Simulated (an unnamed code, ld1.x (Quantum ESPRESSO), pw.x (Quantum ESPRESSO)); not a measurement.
**What a changed setting does to a pw.x run (bcc Cd)**

Potential: PAW, ld1.x (Quantum ESPRESSO) 7.5, PBE; core [Ar] 3d10, reference 4s2 4p6 4d10 5s1.75 5p0.25; waves: 4s (bound): rcut 1.15, rcutus 1.40 bohr; 5s (bound): rcut 1.15, rcutus 1.40 bohr; 4p (bound): rcut 1.08, rcutus 1.14 bohr; 5p (bound): rcut 1.08, rcutus 1.14 bohr; 4d (bound): rcut 1.75, rcutus 2.10 bohr; 4d channel at -0.6 Ry: rcut 1.75, rcutus 2.10 bohr; local part: all-electron potential smoothed inside 1.90 bohr (lloc = -1); core correction: a·sin(br)/r model core inside 0.85 bohr; augmentation: PSQ, inside the norm-conserving radii.

The reference run (k-mesh 13³, cutoffs 145/900 Ry, Fermi–Dirac 0.01 Ry, mixing_beta 0.4, conv_thr 1e-9, no spin) gives -0.12 GPa at 23.496 Å³/atom, where all-electron LAPW gives -0.18 GPa. This run, with its own iteration cap, changes tot_charge to 3, a wrong or extreme entry chosen on purpose.

```
&control
  calculation='scf', prefix='x', pseudo_dir='./', outdir='./tmp', tstress=.true., disk_io='none'
/
&system
  ibrav=0, nat=1, ntyp=1, ecutwfc=145, ecutrho=900, nbnd=18,
  occupations='smearing', smearing='fd', degauss=0.01, tot_charge=3
/
&electrons
  conv_thr=1e-09, mixing_beta=0.4, electron_maxstep=70
/
ATOMIC_SPECIES
Cd 1.0 Cd.UPF
CELL_PARAMETERS angstrom
  -1.80431066 1.80431066 1.80431066
  1.80431066 -1.80431066 1.80431066
  1.80431066 1.80431066 -1.80431066
ATOMIC_POSITIONS crystal
Cd 0.0000 0.0000 0.0000
K_POINTS automatic
13 13 13 0 0 0
```

```bash
pw.x < Cd.scf.in > Cd.scf.out
```

Question: How does the run end?

Answer: It converges in 20 iterations; the free energy moves by -26.22 eV/atom and the pressure by -330.56 GPa. The cell is charged against a uniform background, so energy and pressure depend on the zero of the potential and are not those of the crystal.

```
Message from routine setup:
     using ibrav=0 with symmetry is DISCOURAGED, use correct ibrav instead
     lattice parameter (alat)  =       5.9057  a.u.
     unit-cell volume          =     158.5589 (a.u.)^3
     number of electrons       =        17.00
     number of Kohn-Sham states=           18
     kinetic-energy cutoff     =     145.0000  Ry
     charge density cutoff     =     900.0000  Ry
     scf convergence threshold =      1.0E-09
     Exchange-correlation= SLA  PW   PBX  PBC
     number of k points=    84  Fermi-Dirac smearing, width (Ry)=  0.0100
     iteration #  1     ecut=   145.00 Ry     beta= 0.40
     total energy              =    -607.79612736 Ry
     estimated scf accuracy    <       6.44726018 Ry
     iteration #  2     ecut=   145.00 Ry     beta= 0.40
     total energy              =    -607.85270236 Ry
     estimated scf accuracy    <       0.65849542 Ry
     iteration #  3     ecut=   145.00 Ry     beta= 0.40
     total energy              =    -608.05324867 Ry
     estimated scf accuracy    <       0.07210850 Ry
     iteration #  4     ecut=   145.00 Ry     beta= 0.40
     total energy              =    -608.08398721 Ry
     estimated scf accuracy    <       0.03057687 Ry
     iteration #  5     ecut=   145.00 Ry     beta= 0.40
     negative rho (up, down):  1.375E-04 0.000E+00
     total energy              =    -607.93543854 Ry
     estimated scf accuracy    <       0.43945456 Ry
     iteration #  6     ecut=   145.00 Ry     beta= 0.40
     negative rho (up, down):  6.337E-05 0.000E+00
     total energy              =    -608.08644805 Ry
     estimated scf accuracy    <       0.00104496 Ry
     [... 8 iterations left out ...]
     iteration # 15     ecut=   145.00 Ry     beta= 0.40
     negative rho (up, down):  7.528E-05 0.000E+00
     total energy              =    -608.08640539 Ry
     estimated scf accuracy    <       0.00000470 Ry
     iteration # 16     ecut=   145.00 Ry     beta= 0.40
     negative rho (up, down):  7.746E-05 0.000E+00
     total energy              =    -608.08640546 Ry
     estimated scf accuracy    <       0.00000496 Ry
     iteration # 17     ecut=   145.00 Ry     beta= 0.40
     negative rho (up, down):  7.226E-05 0.000E+00
     total energy              =    -608.08640521 Ry
     estimated scf accuracy    <       0.00000322 Ry
     iteration # 18     ecut=   145.00 Ry     beta= 0.40
     negative rho (up, down):  8.537E-05 0.000E+00
     total energy              =    -608.08640531 Ry
     estimated scf accuracy    <       0.00000807 Ry
     iteration # 19     ecut=   145.00 Ry     beta= 0.40
     negative rho (up, down):  8.663E-05 0.000E+00
     total energy              =    -608.08640563 Ry
     estimated scf accuracy    <       0.00000006 Ry
     iteration # 20     ecut=   145.00 Ry     beta= 0.40
     negative rho (up, down):  8.667E-05 0.000E+00
     the Fermi energy is     2.7808 ev
!    total energy              =    -608.08640563 Ry
     estimated scf accuracy    <          2.5E-10 Ry
     smearing contrib. (-TS)   =      -0.02676447 Ry
     The total energy is F=E-TS. E is the sum of the following terms:
     one-electron contribution =    -186.23457482 Ry
     hartree contribution      =      98.65777195 Ry
     xc contribution           =     -30.42981029 Ry
     ewald contribution        =    -213.46649990 Ry
     one-center paw contrib.   =    -276.58652810 Ry
     convergence has been achieved in  20 iterations
     negative rho (up, down):  8.667E-05 0.000E+00
          total   stress  (Ry/bohr**3)                   (kbar)     P=    -3306.89
     Message from routine punch:
     Nothing written, as per user request (disk_io='none')
```

The run took about 2.9 min on one core of a shared host (Neoverse-V2, 32 threads, 247 GiB, load 18).
